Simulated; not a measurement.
# GeI2: from a first guess to the relaxed fluorite type

First guess:

```yaml
crystal:
  lattice:
    - [0.00000, 3.02886, 3.02886]
    - [3.02886, 0.00000, 3.02886]
    - [3.02886, 3.02886, 0.00000]
  atoms:
    - { symbol: Ge, position: [0.00000, 0.00000, 0.00000] }
    - { symbol: I, position: [0.25000, 0.25000, 0.25000] }
    - { symbol: I, position: [0.75000, 0.75000, 0.75000] }
```

Method: DFT, PBE, PAW with the program's default frozen-core files, scalar-relativistic.

Cell and atoms relax within the symmetry of the start on a 12×12×12 k mesh with 0.05 eV Fermi–Dirac smearing.

The start is built from a prototype, known or not as a phase of this compound; the cutoff is 420 eV.

Spin–orbit coupling is left out, though it moves levels of the heavy atoms by tenths of an eV or more.

(1) What is the pressure of the first guess?

(2) What does it relax to?

(3) How much energy does the relaxation release?

Results:

(1) 76.1 GPa.

(2) a = 7.559 Å, b = 7.559 Å, c = 7.559 Å, α = 90.00°, β = 90.00°, γ = 90.00° (conventional cell), 35.99 Å³ per atom:
```
CELL_PARAMETERS angstrom
0.00000 3.77931 3.77931
3.77931 0.00000 3.77931
3.77931 3.77931 0.00000
ATOMIC_POSITIONS crystal
Ge 0.00000 0.00000 0.00000
I 0.25000 0.25000 0.25000
I 0.75000 0.75000 0.75000
```

(3) 2379 meV/atom.

Time and hardware: the run behind this (3 atoms in its input) took 73 s (wall time) on one thread (processor not recorded). The program was a development build.
